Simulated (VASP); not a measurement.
# VASP inputs for KH (zincblende)

INCAR

```
LASPH = .TRUE.
METAGGA = R2SCAN
EDIFF = 1E-7
SIGMA = 0.01
LCHARG = .FALSE.
ISMEAR = 0
PREC = Accurate
LWAVE = .FALSE.
ENCUT = 520
ALGO = Normal
NBANDS = 12
NSW = 0
IBRION = -1
NELM = 120
LREAL = .FALSE.
ISIF = 2
```

KPOINTS

```
KPOINTS created by Atomic Simulation Environment
0
Gamma
8 8 8
0 0 0
```

KPOINTS_OPT

```
special points
6
Reciprocal
0.0000000000 0.0000000000 0.0000000000 1
0.5000000000 0.0000000000 0.5000000000 1
0.5000000000 0.2500000000 0.7500000000 1
0.3750000000 0.3750000000 0.7500000000 1
0.5000000000 0.5000000000 0.5000000000 1
0.6250000000 0.2500000000 0.6250000000 1
```

POSCAR

```
K  H
 1.0000000000000000
     0.0000000000000000    3.1042287845000001    3.1042287845000001
     3.1042287845000001    0.0000000000000000    3.1042287845000001
     3.1042287845000001    3.1042287845000001    0.0000000000000000
 K   H
   1   1
Cartesian
  0.0000000000000000  0.0000000000000000  0.0000000000000000
  1.5521143922499998  1.5521143922499998  1.5521143922499998
```

VASP ran with the recommended PBE PAW datasets (10 valence electrons in the cell).

Estimate the main results of this run.

gap between bands v and c 3.95 eV; least direct gap 4.18 eV; pressure -0.1 GPa.

Band v is the last that the valence electrons fill when counted band by band, and c is the next. Levels in eV from the top of v:

```tsv
point	v−1	v	c	c+1
Γ	-13.05	-1.48	6.03	7.59
X	-13.10	0.00	4.18	5.57
W	-13.10	-0.01	4.78	5.43
K	-13.09	-0.03	4.63	5.28
L	-13.07	-0.34	3.95	7.48
```
